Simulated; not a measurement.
**Forms of Ga7As: one energy to predict**

These are results of an electronic-structure code, DFT PBE, scalar-relativistic, plane waves, PAW, not measurements. Settings: cutoff 420 eV, Γ-centred meshes spaced at most about 0.3 Å⁻¹, and about 0.25 Å⁻¹ or finer for metals (2π included), Gaussian smearing. No spin polarisation.

These are static total energies at zero pressure. Rows are sorted by volume; energies count from the lowest form computed. Coordination counts Ga atoms around As (those within 1.25 times the shortest such distance or 1.15 times the sum of covalent radii, 1.27 where that leaves under three; a plus sign parts nearer from farther groups; the shortest distance is added where it exceeds 1.18 times the sum of covalent radii). The table shows 5 of 6 forms computed.

```
row    form    source  atoms      coordination  V (Å³/atom)  gap on mesh (eV)  ΔE (meV/atom)
  1   Fm-3m  invented      8  As 12 from 3.0 Å         19.2                 0              0
  2   P-6m2  invented      8  As 12 from 3.0 Å         19.2                 0             13
  3  P6/mmm  invented      8           As 2+12         19.5                 0             29
  4  I4/mmm  invented      8            As 2+8         19.7                 0             32
  5    R-3m  invented      8            As 6+6         19.7                 0              ?
```

The cell of row 5:

```cif
data_structure
_symmetry_space_group_name_H-M 'R-3m:H'
_symmetry_Int_Tables_number 166
_cell_length_a 6.7266
_cell_length_b 6.7266
_cell_length_c 12.0553
_cell_angle_alpha 90.000
_cell_angle_beta 90.000
_cell_angle_gamma 120.000
_cell_volume 472.39
loop_
_atom_site_label
_atom_site_type_symbol
_atom_site_symmetry_multiplicity
_atom_site_Wyckoff_symbol
_atom_site_fract_x
_atom_site_fract_y
_atom_site_fract_z
_atom_site_occupancy
Ga1 Ga 9 e 0.16667 0.33333 0.33333 1
Ga2 Ga 9 d 0.16667 0.33333 0.83333 1
Ga3 Ga 3 a 0.00000 0.00000 0.00000 1
As1 As 3 b 0.33333 0.66667 0.16667 1
```

Task: Estimate the missing energy, and say where the row ranks.

Result: 14 meV/atom, which puts it level, within the accuracy, with row 2 and below row 3. Counting Ga atoms around As, row 5 has As 6+6 and the lowest form (row 1) has As 12 from 3.0 Å.

An observed structure of this formula, if there is one, may be missing.

The k mesh leaves some 4 meV/atom of noise in the energy of each metallic cell. Even the lowest of the cells shown lies +0.04 eV/atom against the elements. Cells relaxed within their symmetry can be saddle points. Some candidate types were left out of the draw beforehand, so a known form may be missing.
